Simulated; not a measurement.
A decomposition energy, worked out: In3Sb2As

Theory: DFT PBE, scalar-relativistic, plane waves, PAW. All cells share a 420 eV cutoff and Γ-centred k meshes spaced about 0.3 Å⁻¹ or finer (0.25 for metals, 2π included). No spin polarisation.

The zero of energy is the elements' standard structures at the same level; no fitted shifts are applied.

Temperature and zero-point effects are left out. Spin–orbit coupling, which can matter for Sb, is left out. The reference form of As is held partly by dispersion forces, which this level lacks.

A trial structure of In3Sb2As (reached from: Ag3AuS2 type (P1); relaxed: space group P1 (No. 1), a = 4.548 Å, b = 6.115 Å, c = 8.304 Å, α = 68.9°, β = 83.3°, γ = 75.8°) has a formation energy of -0.024 eV/atom. At its composition the lowest mixture among the elements and 4 reference phases computed alike (others may be missing) consists of these:

| phase | source | ΔE_f (eV/atom) |
| --- | --- | --- |
| InAs (F-43m) | Materials Project | -0.244 |
| InSb (F-43m) | Materials Project | -0.128 |

Q: Write the balanced decomposition and find its energy per atom, per formula unit and per mole of formula units.

A: Balancing In, Sb and As gives In3Sb2As → InAs + 2 InSb. The left side holds 6 atoms, and the products take 2/6 (InAs) and 4/6 (InSb) of them. The mixture therefore lies at 2/6 × (-0.244) + 4/6 × (-0.128) = -0.167 eV/atom. The reaction energy is -0.167 − (-0.024) = -0.143 eV/atom. Times 6 atoms that is -0.858 eV per In3Sb2As, and times 96.485 it is -83 kJ per mole of In3Sb2As. Decomposition is downhill, so the trial structure is unstable against this mixture.
